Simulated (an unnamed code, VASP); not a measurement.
## SiGe in VASP and in the unnamed code

```
Si Ge
1.0
     3.92056    0.00000    0.00000
    -1.96028    3.39531    0.00000
     0.00000    0.00000   34.95288
Si Ge
2 2
Direct
  0.33333 0.66667 0.47303
  0.33333 0.66667 0.55442
  0.66667 0.33333 0.44441
  0.66667 0.33333 0.52814
```

Alike in both runs: functional PBE; dispersion D3(BJ); k mesh 12 × 12 × 1; occupations gaussian, width 0.1 eV; no spin polarisation.

The unnamed code relaxed the structure, and its values are those at the end. VASP's run is a single point on that final structure, the one shown.

|  | VASP | unnamed code |
| --- | --- | --- |
| version | VASP 6.6.1 | unnamed code |
| potentials or method | VASP PAW PBE potentials, release 64 (Si, Ge_d) | scalar-relativistic, plane waves, PAW |
| plane-wave cutoff (eV) | 520 | 420 |
| valence electrons in the cell | 36 | 36 |

The unnamed code gave:

```
gap on the k mesh at the Fermi level (eV) : none
rms of the force components (eV/Å)        : 0.003
```

Question: Estimate VASP's values.

Answer: gap on the k mesh at the Fermi level (eV): none; rms of the force components (eV/Å): 0.005.

A gap of «none» marks a metal or a gap that the smearing closes. The unnamed code warned: «dispersion_switch_in_reach».
